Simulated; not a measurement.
Relaxing calcium (simple cubic)

All numbers below come from DFT, r2SCAN, plane waves (500 eV) with PAW, scalar-relativistic. The PAW files were generated under PBE, with cores re-solved for the functional.

k-point mesh 9×9×9, Fermi-Dirac smearing 0.1 eV, no spin polarisation. Cell and atoms relax.

Starting structure:

```yaml
crystal:
  lattice:
    - [3.6119528465, 0.0, 0.0]
    - [0.0, 3.6119528465, 0.0]
    - [0.0, 0.0, 3.6119528465]
  atoms:
    - { symbol: Ca, position: [0.0, 0.0, 0.0] }
hamiltonian:
  xc: r2scan
  pseudopotentials:
    kind: paw
    paw:
      Ca: "pseudopotentials/Ca.paw"
basis:
  ecutwfc: 500
  fft_grid_basis: typed
kpoints:
  mp_grid: { grid: [9, 9, 9], shift: [0, 0, 0] }
magnetization:
  spin_polarized: false
scf:
  occupations: { method: fermi_dirac, width: 0.1 }
relax:
  max_steps: 60
  f_tol: 0.01
  cell: {}
output:
  write_density: true
  write_potential: true
  elf: true
  volumetric_format: npy
```

Problem. What cell does the relaxation end in?

Solution. Pm-3m with a = 3.507 Å; 43.12 Å³ per atom against 47.12 at the start (-8.5 %).

Problem. How much energy does the relaxation gain?

Solution. 11.1 meV per atom.

Cost: the r2SCAN relaxation behind this took 16 s of wall time on one thread of Intel Xeon Platinum 8259CL (Skylake/Cascade Lake). The command was `dft run input.yaml --threads 1 --pin off --max-ram 3584MiB --backend cpu --events-out ev --progress --plain --runs-dir out`. The host was shared, and the program was a development build.
